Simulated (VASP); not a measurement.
# TiSe (Pm-3m) in VASP: further runs

The runs below take TiSe through relaxation of cell and atoms, single point, with PBE, LDA, PBE+D4.

Everything below comes from runs of VASP 6.6.1. Logs are shortened: lines on timing, memory, paths and dates and some standing lists are left out, and cuts for length are marked.

## (1) The structure

Symmetry: Pm-3m, No. 221, cubic system. Conventional cell: a = 3.204 Å, b = 3.204 Å, c = 3.204 Å, α = 90.00°, β = 90.00°, γ = 90.00°. Around Ti (site symmetry m-3m) lie 8 Se at 2.77 Å. Se (site symmetry m-3m) has 8 Ti at 2.77 Å as nearest neighbours.

The cell was built by a generator and needn't be a form met in nature.

## (2) Relaxation of cell and atoms, PBE

The input, INCAR:

```
SYSTEM = TiSe
PREC = Accurate
ENCUT = 600
EDIFF = 1E-6
ISMEAR = 0
SIGMA = 0.05
LREAL = .FALSE.
LASPH = .TRUE.
NELM = 80
ALGO = Fast
ISIF = 3
LWAVE = .FALSE.
LCHARG = .FALSE.
GGA = PE
IBRION = 2
NSW = 40
EDIFFG = -0.02
```

The input, KPOINTS:

```
regular mesh
0
G
  8 8 8
  0 0 0
```

The input, POSCAR:

```
TiSe
1.0
    3.2035900000      0.0000000000      0.0000000000
    0.0000000000      3.2035900000      0.0000000000
    0.0000000000      0.0000000000      3.2035900000
Ti Se
1 1
Direct
    0.0000000000      0.0000000000      0.0000000000
    0.5000000000      0.5000000000      0.5000000000
```

Potentials or basis: VASP PAW PBE potentials, release 64 (Ti_sv, Se).

Started as:

```bash
> cat potpaw_PBE.64/Ti_sv/POTCAR potpaw_PBE.64/Se/POTCAR > POTCAR
> mpirun -np 1 vasp_std > vasp.out
```

OUTCAR:

```text
SYSTEM = TiSe
   PREC = Accurate
   ENCUT = 600
   EDIFF = 1E-6
   ISMEAR = 0
   LREAL = .FALSE.
   LASPH = .TRUE.
   NELM = 80
   ISIF = 3
   GGA = PE
   IBRION = 2
   NSW = 40
   EDIFFG = -0.02

 ion  position               nearest neighbor table
   1  0.000  0.000  0.000-   2 2.77   2 2.77   2 2.77   2 2.77   2 2.77   2 2.77   2 2.77   2 2.77

   2  0.500  0.500  0.500-   1 2.77   1 2.77   1 2.77   1 2.77   1 2.77   1 2.77   1 2.77   1 2.77

  LATTYP: Found a simple cubic cell.
 ALAT       =     3.2035900000

  Lattice vectors:

 A1 = (   3.2035900000,   0.0000000000,   0.0000000000)
 A2 = (   0.0000000000,   3.2035900000,   0.0000000000)
 A3 = (   0.0000000000,   0.0000000000,   3.2035900000)

Analysis of symmetry for initial positions (statically):
=====================================================================
 Subroutine PRICEL returns:
 Original cell was already a primitive cell.

 Routine SETGRP: Setting up the symmetry group for a
 simple cubic supercell.

 Subroutine GETGRP returns: Found 48 space group operations
 (whereof 48 operations were pure point group operations)
 out of a pool of 48 trial point group operations.

The static configuration has the point symmetry O_h .

Analysis of symmetry for dynamics (positions and initial velocities):
=====================================================================
 Subroutine PRICEL returns:
 Original cell was already a primitive cell.

 Routine SETGRP: Setting up the symmetry group for a
 simple cubic supercell.

 Subroutine GETGRP returns: Found 48 space group operations
 (whereof 48 operations were pure point group operations)
 out of a pool of 48 trial point group operations.

The dynamic configuration has the point symmetry O_h .

 Subroutine INISYM returns: Found 48 space group operations
 (whereof 48 operations are pure point group operations),
 and found     1 'primitive' translations

----------------------------------------------------------------------------------------

                                     Primitive cell

  volume of cell :      32.8784

  direct lattice vectors                    reciprocal lattice vectors
     3.203590000  0.000000000  0.000000000     0.312149807  0.000000000  0.000000000
     0.000000000  3.203590000  0.000000000     0.000000000  0.312149807  0.000000000
     0.000000000  0.000000000  3.203590000     0.000000000  0.000000000  0.312149807

  length of vectors
     3.203590000  3.203590000  3.203590000     0.312149807  0.312149807  0.312149807

  position of ions in fractional coordinates (direct lattice)
     0.000000000  0.000000000  0.000000000
     0.500000000  0.500000000  0.500000000

  ion indices of the primitive-cell ions
   primitive index   ion index
                 1           1
                 2           2

----------------------------------------------------------------------------------------

 KPOINTS: regular mesh

Automatic generation of k-mesh.
 Grid dimensions read from file:
 generate k-points for:    8    8    8

 Generating k-lattice:

  Cartesian coordinates                     Fractional coordinates (reciprocal lattice)
     0.039018726  0.000000000  0.000000000     0.125000000  0.000000000  0.000000000
     0.000000000  0.039018726  0.000000000     0.000000000  0.125000000  0.000000000
     0.000000000  0.000000000  0.039018726     0.000000000  0.000000000  0.125000000

  Length of vectors
     0.039018726  0.039018726  0.039018726

  Shift w.r.t. Gamma in fractional coordinates (k-lattice)
     0.000000000  0.000000000  0.000000000

 Subroutine IBZKPT returns following result:
 ===========================================

 Found     35 irreducible k-points:

 Following reciprocal coordinates:
            Coordinates               Weight
  0.000000  0.000000  0.000000      1.000000
  0.125000  0.000000  0.000000      6.000000
  0.250000  0.000000  0.000000      6.000000
  0.375000  0.000000  0.000000      6.000000
  0.500000  0.000000  0.000000      3.000000
  0.125000  0.125000  0.000000     12.000000
[... 16 lines left out ...]
  0.375000  0.375000  0.125000     24.000000
  0.500000  0.375000  0.125000     24.000000
 [... further k-points ...]
   k-points           NKPTS =     35   k-points in BZ     NKDIM =     35   number of bands    NBANDS=     13
   number of dos      NEDOS =    301   number of ions     NIONS =      2
   total plane-waves  NPLWV =  21952
   dimension x,y,z NGX =    28 NGY =   28 NGZ =   28
   dimension x,y,z NGXF=    56 NGYF=   56 NGZF=   56
   ions per type =               1   1
   NGX,Y,Z   is equivalent  to a cutoff of  14.53, 14.53, 14.53 a.u.
   NGXF,Y,Z  is equivalent  to a cutoff of  29.06, 29.06, 29.06 a.u.
 SYSTEM =  TiSe
   PREC   = accura    normal or accurate (medium, high low for compatibility)
   ISTART =      0    job   : 0-new  1-cont  2-samecut
   ICHARG =      2    charge: 1-file 2-atom 10-const
   ISPIN  =      1    spin polarized calculation?
   LNONCOLLINEAR =      F non collinear calculations
   LSORBIT =      F    spin-orbit coupling
   LASPH  =      T    aspherical Exc in radial PAW
   ENCUT  =  600.0 eV  44.10 Ry    6.64 a.u.   6.40  6.40  6.40*2*pi/ulx,y,z
   NELM   =     80;   NELMIN=  2; NELMDL= -5     # of ELM steps
   EDIFF  = 0.1E-05   stopping-criterion for ELM
   LREAL  =      F    real-space projection
   EDIFFG = -.2E-01   stopping-criterion for IOM
   NSW    =     40    number of steps for IOM
   IBRION =      2    ionic relax: 0-MD 1-quasi-New 2-CG
   NFREE  =      1    steps in history (QN), initial steepest desc. (CG)
   ISIF   =      3    stress and relaxation
   ISYM   =      2    0-nonsym 1-usesym 2-fastsym
   POTIM  = 0.5000    time-step for ionic-motion
   TEBEG  =    0.0;   TEEND  =   0.0 temperature during run
   PSTRESS=    0.0 pullay stress
   NELECT =      18.0000    total number of electrons
   NUPDOWN=      -1.0000    fix difference up-down
   EMIN   =  10.00;   EMAX   =-10.00  energy-range for DOS
   EFERMI =   0.00;   METHOD = LEGACY
   ISMEAR =     0;   SIGMA  =   0.05  broadening in eV -4-tet -1-fermi 0-gaus
   EFERMI_NEDOS =   21; number of points for ismear=-14 and -15
   IALGO  =     68    algorithm
   IMIX   =      4    mixing-type and parameters
     AMIX     =   0.40;   BMIX     =  1.00
     AMIX_MAG =   1.60;   BMIX_MAG =  1.00
  volume/ion in A,a.u.               =      16.44       110.94
  Fermi-wavevector in a.u.,A,eV,Ry     =   1.339251  2.530818 24.403328  1.793594
  Thomas-Fermi vector in A             =   2.467658
   LORBIT       =      0    0 simple, 1 ext, 2 COOP (PROOUT), +10 PAW based schemes
   GGA     = PE    functional components
   LHFCALC =     F    Hartree Fock is set to
   AEXX    =    0.0000 exact exchange contribution
   IVDW    =     0    specifies the selected vdW correction
   LEPSILON=     F    determine dielectric tensor
   LRPA    =     F    only Hartree local field effects (RPA)
 conjugate gradient relaxation of ions
 non-spin polarized calculation
 RMM-DIIS sequential band-by-band and
 Gauss-broadening in eV      SIGMA  =   0.05
  energy-cutoff  :      600.00
  volume of cell :       32.88
 maximum number of plane-waves:      1110
 NGX is ok and might be reduce to    28
   NGX = 13   NGY = 13   NGZ = 13

 number of electron      18.0000005 magnetization

 Free energy of the ion-electron system (eV)
  ---------------------------------------------------
  ext. energy  EPLUGINS =         0.00000000
  ---------------------------------------------------
  free energy    TOTEN  =       -13.03569826 eV

  energy without entropy =      -13.03426906  energy(sigma->0) =      -13.03498366

 E-fermi :   9.1826     XC(G=0): -11.6288

 val. band max:        9.1520736728   @ k =   0.5000   0.5000   0.0000
 cond. band min:       9.1876733445   @ k =   0.2500   0.2500   0.2500
 fundamental gap:      0.0355996717
 Fermi energy:         9.1826119733

 k-point     1 :       0.0000    0.0000    0.0000
  band No.  band energies     occupation
      1     -48.2027      2.00000
      2     -24.4111      2.00000
      3     -24.4111      2.00000
      4     -24.4111      2.00000
      5      -6.7037      2.00000
      6       7.3818      2.00000
      7       7.3818      2.00000
      8       7.5224      2.00000
      9       7.5224      2.00000
     10       7.5224      2.00000
     11      10.5121      0.00000
     12      10.5121      0.00000
     13      11.5749      0.00000

 k-point     2 :       0.1250    0.0000    0.0000
  band No.  band energies     occupation
      1     -48.2007      2.00000
      2     -24.4354      2.00000
      3     -24.4088      2.00000
      4     -24.4088      2.00000
      5      -6.5374      2.00000
      6       5.6183      2.00000
      7       7.3663      2.00000
      8       7.3663      2.00000
      9       7.4860      2.00000
     10       8.5182      2.00000
     11      10.5386      0.00000
     12      10.7942      0.00000
     13      10.7943      0.00000

 k-point     3 :       0.2500    0.0000    0.0000
  band No.  band energies     occupation
      1     -48.1960      2.00000
      2     -24.4936      2.00000
      3     -24.4032      2.00000
      4     -24.4032      2.00000
      5      -6.0867      2.00000
      6       3.5380      2.00000
      7       7.0470      2.00000
      8       7.0470      2.00000
      9       7.7595      2.00000
     10       9.5083      0.00000
     11      10.6035      0.00000
     12      11.4951      0.00000
     13      11.4951      0.00000

 k-point     4 :       0.3750    0.0000    0.0000
  band No.  band energies     occupation
      1     -48.1912      2.00000
      2     -24.5512      2.00000
      3     -24.3977      2.00000
      4     -24.3977      2.00000
      5      -5.5321      2.00000
      6       1.9038      2.00000
      7       6.7780      2.00000
      8       6.7780      2.00000
      9       8.0728      2.00000
     10      10.6353      0.00000
     11      10.6700      0.00000
     12      12.3287      0.00000
     13      12.3296      0.00000

 k-point     5 :       0.5000    0.0000    0.0000
  band No.  band energies     occupation
      1     -48.1892      2.00000
      2     -24.5749      2.00000
      3     -24.3953      2.00000
      4     -24.3953      2.00000
      5      -5.2532      2.00000
      6       1.2538      2.00000
      7       6.6765      2.00000
      8       6.6765      2.00000
      9       8.2182      2.00000
     10      10.6981      0.00000
     11      11.2268      0.00000
     12      12.7706      0.00000
     13      12.7783      0.00000
[... 257 lines left out ...]
 k-point    22 :       0.5000    0.2500    0.1250
  band No.  band energies     occupation
      1     -48.1808      2.00000
      2     -24.5570      2.00000
      3     -24.4688      2.00000
      4     -24.4103      2.00000
      5      -4.7985      2.00000
      6       2.1864      2.00000
      7       4.7278      2.00000
      8       6.7890      2.00000
      9       8.4660      2.00000
     10       9.7241      0.00000
     11      10.1298      0.00000
     12      11.2874      0.00000
     13      12.3814      0.00000

 k-point    23 :       0.3750    0.3750    0.1250
  band No.  band energies     occupation
      1     -48.1781      2.00000
      2     -24.5270      2.00000
      3     -24.5236      2.00000
      4     -24.4074      2.00000
      5      -4.6606      2.00000
      6       3.1806      2.00000
      7       3.4873      2.00000
      8       6.9274      2.00000
      9       8.2982      2.00000
     10       9.6372      0.00000
     11       9.9111      0.00000
     12      11.1911      0.00000
     13      11.8667      0.00000

 k-point    24 :       0.5000    0.3750    0.1250
  band No.  band energies     occupation
      1     -48.1762      2.00000
      2     -24.5472      2.00000
      3     -24.5215      2.00000
      4     -24.4052      2.00000
      5      -4.4961      2.00000
      6       2.8413      2.00000
      7       3.6205      2.00000
      8       7.1732      2.00000
      9       8.0088      2.00000
     10       9.6235      0.00000
     11       9.7150      0.00000
     12      11.3177      0.00000
     13      11.7790      0.00000

 [... further k-points ...]

------------------------ aborting loop because EDIFF is reached ----------------------------------------

  FORCE on cell =-STRESS in cart. coord.  units (eV):
  Direction    XX          YY          ZZ          XY          YZ          ZX
  --------------------------------------------------------------------------------------
  -------------------------------------------------------------------------------------
  Total        0.0329657      0.0329657      0.0329657      0.0000000     -0.0000000      0.0000000
  in kB        1.6064309      1.6064309      1.6064309      0.0000000     -0.0000000      0.0000000
  external PRESSURE =       1.6064309 kB  Pullay stress =       0.0000000 kB

 VOLUME and BASIS-vectors are now :
 -----------------------------------------------------------------------------
  energy-cutoff  :      600.00
  volume of cell :       32.88
      direct lattice vectors                 reciprocal lattice vectors
     3.203590000  0.000000000  0.000000000     0.312149807  0.000000000  0.000000000
     0.000000000  3.203590000  0.000000000     0.000000000  0.312149807  0.000000000
     0.000000000  0.000000000  3.203590000     0.000000000  0.000000000  0.312149807

 POSITION                                       TOTAL-FORCE (eV/Angst)
 -----------------------------------------------------------------------------------
      0.00000      0.00000      0.00000         0.000000      0.000000      0.000000
      1.60180      1.60180      1.60180         0.000000      0.000000      0.000000
 -----------------------------------------------------------------------------------
    total drift:                               -0.000000      0.000000     -0.000000

  FREE ENERGIE OF THE ION-ELECTRON SYSTEM (eV)
  ---------------------------------------------------
  free  energy   TOTEN  =       -13.0356982568 eV

  energy  without entropy=      -13.0342690610  energy(sigma->0) =      -13.03498366

 reached required accuracy - stopping structural energy minimisation
```

Wall time 29 s (1 thread of AMD EPYC 9R45 (Zen 5), shared host); peak memory 0.13 GiB.

Results:

```
Free energy             : -13.0357 eV
Pressure after relaxing : 0.2 GPa
Band gap on the k mesh  : none (metal or under the smearing width)
```

Final structure:
```xyz
2
Lattice="3.2036 0.0000 0.0000 0.0000 3.2036 0.0000 0.0000 0.0000 3.2036" Properties=species:S:1:pos:R:3 pbc="T T T"
Ti    0.0000    0.0000    0.0000
Se    1.6018    1.6018    1.6018
```

Caveat: the relaxation stopped at its first step, so nothing moved.

## (3) Relaxation of cell and atoms, LDA

The input, INCAR:

```
SYSTEM = TiSe
PREC     = Accurate       ! precision mode
ENCUT    = 600            ! plane-wave cutoff, eV
EDIFF    = 1E-6           ! SCF threshold, eV
ISMEAR   = 0              ! smearing method
SIGMA    = 0.05           ! smearing width, eV
LREAL    = .FALSE.        ! projectors in reciprocal space
LASPH    = .TRUE.         ! aspherical terms in the spheres
NELM     = 60             ! most SCF steps
ALGO     = Normal         ! electronic algorithm
ISIF     = 3              ! what is computed and relaxed
LWAVE    = .FALSE.        ! write WAVECAR
LCHARG   = .FALSE.        ! write CHGCAR
GGA      = CA             ! functional
IBRION   = 2              ! ionic algorithm
NSW      = 60             ! ionic steps
EDIFFG   = -0.02          ! ionic threshold
```

The input, KPOINTS:

```
Automatic mesh
0
G
  8 8 8
  0 0 0
```

POSCAR is that of step 2.

Potentials or basis: VASP PAW LDA potentials, release 64 (Ti_sv, Se).

Started as:

```bash
> cat potpaw_LDA.64/Ti_sv/POTCAR potpaw_LDA.64/Se/POTCAR > POTCAR
> mpirun -np 1 vasp_std > vasp.out
```

Wall time 27 s (1 thread of AMD EPYC 9R45 (Zen 5), shared host); peak memory 0.13 GiB.

Results (log left out):

```
Free energy                            : -14.7036 eV
Relaxed volume                         : 15.33 Å³/atom
Relaxed cell                           : a = 3.130 Å, b = 3.130 Å, c = 3.130 Å, α = 90.00°, β = 90.00°, γ = 90.00°
Space group after relaxing (to 0.05 Å) : Pm-3m (No. 221)
Energy gained by relaxing              : 31.8 meV/atom
Ionic steps                            : 3
Pressure after relaxing                : -0.1 GPa
Band gap on the k mesh                 : none (metal or under the smearing width)
```

The path:
```tsv
step	energy change (eV)	largest force (eV/Å)	pressure (GPa)	volume (Å³)
1	0.0000	0.0000	-8.48	32.88
2	-0.0161	0.0000	9.25	28.91
3	-0.0635	0.0000	-0.08	30.65
```

Final structure:
```yaml
crystal:
  lattice:
    - [3.12953, 0.00000, 0.00000]
    - [0.00000, 3.12953, 0.00000]
    - [0.00000, 0.00000, 3.12953]
  atoms:
    - { symbol: Ti, position: [0.00000, 0.00000, 0.00000] }
    - { symbol: Se, position: [0.50000, 0.50000, 0.50000] }
```

Levels at points of the mesh, in eV from the Fermi level:
| k point | band 7 | band 8 | band 9 | band 10 | band 11 | band 12 |
| --- | --- | --- | --- | --- | --- | --- |
| (0.00, 0.00, 0.00) | -1.99 | -1.61 | -1.61 | -1.61 | 1.40 | 1.40 |
| (0.50, 0.00, 0.00) | -2.65 | -2.65 | -1.05 | 1.61 | 2.32 | 4.00 |
| (0.50, 0.50, 0.00) | -6.21 | -1.97 | 0.13 | 0.22 | 0.22 | 1.13 |
| (0.50, 0.50, 0.50) | -6.64 | -6.64 | 2.56 | 2.56 | 2.57 | 2.57 |

## (4) Single point, PBE+D4

The input, run.py:

```python
from ase.calculators.vasp import Vasp
from ase.dft.bandgap import bandgap
from ase.spacegroup import crystal

atoms = crystal(
    ['Ti', 'Se'],
    basis=[[0.0, 0.0, 0.0], [0.5, 0.5, 0.5]],
    spacegroup=221,
    setting=1,
    cellpar=[3.20359, 3.20359, 3.20359, 90.0, 90.0, 90.0],
    primitive_cell=True,
)
calc = Vasp(
    directory='calc',
    xc='pbe',
    pp='PBE',
    setups='recommended',
    prec='Accurate',
    encut=520,
    ediff=1e-06,
    ismear=-5,
    sigma=0.05,
    lreal=False,
    lasph=True,
    nelm=60,
    algo='Normal',
    isif=2,
    lwave=False,
    lcharg=False,
    ivdw=13,
    kpts=[8, 8, 8],
    gamma=True,
)
atoms.calc = calc

print('energy (eV):', atoms.get_potential_energy())
print('free energy (eV):', atoms.get_potential_energy(force_consistent=True))
print('forces (eV/A):')
print(atoms.get_forces())
print('stress (eV/A^3, Voigt):', atoms.get_stress())
print('Fermi level (eV):', calc.get_fermi_level())
gap, top, bottom = bandgap(calc)
print('band gap (eV):', gap, 'from (spin, k, band)', top, 'to', bottom)
```

Potentials or basis: VASP PAW PBE potentials, release 64 (Ti_sv, Se).

Started as:

```bash
> python run.py
```

It took 10 s on 1 thread of AMD EPYC 9R45 (Zen 5), shared host; peak memory 0.12 GiB.

The run converged. Its results:

| Quantity | Value |
| --- | --- |
| Free energy | -13.7820 eV |
| Pressure | -3.4 GPa |
| Band gap on the k mesh | none (metal or under the smearing width) |
| Dispersion energy per atom | -0.376 eV |

Levels at points of the mesh, in eV from the Fermi level:
| k point | band 5 | band 6 | band 7 | band 8 | band 9 | band 10 | band 11 | band 12 | band 13 |
| --- | --- | --- | --- | --- | --- | --- | --- | --- | --- |
| (0.00, 0.00, 0.00) | -16.00 | -1.91 | -1.91 | -1.77 | -1.77 | -1.77 | 1.22 | 1.22 | 1.22 |
| (0.50, 0.00, 0.00) | -14.55 | -8.04 | -2.62 | -2.62 | -1.08 | 1.40 | 1.92 | 3.48 | 3.48 |
| (0.50, 0.50, 0.00) | -13.80 | -6.08 | -6.08 | -1.96 | -0.14 | 0.16 | 0.16 | 0.85 | 2.08 |
| (0.50, 0.50, 0.50) | -12.46 | -6.34 | -6.34 | -6.34 | 2.14 | 2.14 | 2.30 | 2.30 | 2.30 |

Caveat: pairwise dispersion overbinds metals, which lowers pressure and volume; tetrahedron occupations give inexact forces and stress in metals.

## (5) Overview

```tsv
task	level	potentials or basis	cell	cutoff (eV)	smearing	gap on the mesh (eV)	pressure (GPa)
relaxation of cell and atoms	PBE	VASP PAW PBE potentials, release 64 (Ti_sv, Se)	relaxed	600	gaussian 0.05 eV	none	0.2
relaxation of cell and atoms	LDA	VASP PAW LDA potentials, release 64 (Ti_sv, Se)	relaxed	600	gaussian 0.05 eV	none	-0.1
single point	PBE+D4	VASP PAW PBE potentials, release 64 (Ti_sv, Se)	as given	520	tetrahedron	none	-3.4
```

Alike in all rows: no spin polarisation; k mesh 8 × 8 × 8.

Caveats: the relaxation stopped at its first step, so nothing moved (some runs); pairwise dispersion overbinds metals, which lowers pressure and volume (some runs); tetrahedron occupations give inexact forces and stress in metals (some runs).

Total energies depend on the potentials used, so only differences within one code and one set of settings carry meaning.
